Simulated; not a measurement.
Computed with an electronic-structure code, DFT PBE, scalar-relativistic, plane waves, PAW. All cells share a 420 eV cutoff and Γ-centred k meshes spaced at most about 0.3 Å⁻¹ (2π included). No spin polarisation.

Temperature and zero-point effects are left out.

Task: Which of these relaxed structures of Si₇Ge is the lowest in energy?
A.

Space group R-3m:H (No. 166). a = 7.781 Å, b = 7.781 Å, c = 19.055 Å, α = 90.00°, β = 90.00°, γ = 120.00°
| atom | site | symmetry | x | y | z |
| --- | --- | --- | --- | --- | --- |
| Si | 6c | 3m | 0.3333 | 0.6667 | 0.2291 |
| Si | 18h | .m | 0.4999 | 0.5001 | 0.0625 |
| Si | 18h | .m | 0.1687 | 0.8313 | 0.8953 |
| Ge | 6c | 3m | 0.3333 | 0.6667 | 0.6025 |

B.

Space group P6_3mc (No. 186). a = 7.746 Å, b = 7.746 Å, c = 6.401 Å, α = 90.00°, β = 90.00°, γ = 120.00°
```csv
atom,site,symmetry,x,y,z
Si,2b,3m.,0.3333,0.6667,0.8809
Si,6c,.m.,0.6679,0.8339,0.0003
Si,6c,.m.,0.8356,0.6712,0.8725
Ge,2b,3m.,0.6667,0.3333,0.0009
```

Result: A. The other, B, lies 10 meV/atom higher. Counting Si atoms around Ge (those within 1.25 times the shortest such distance or 1.15 times the sum of covalent radii, 1.27 where that leaves under three): A has Ge 3; B has Ge 4. Both come from invented guesses.

Cells relaxed within their symmetry can be saddle points. Some types were kept out of the candidates beforehand, so the set may lack a known form.
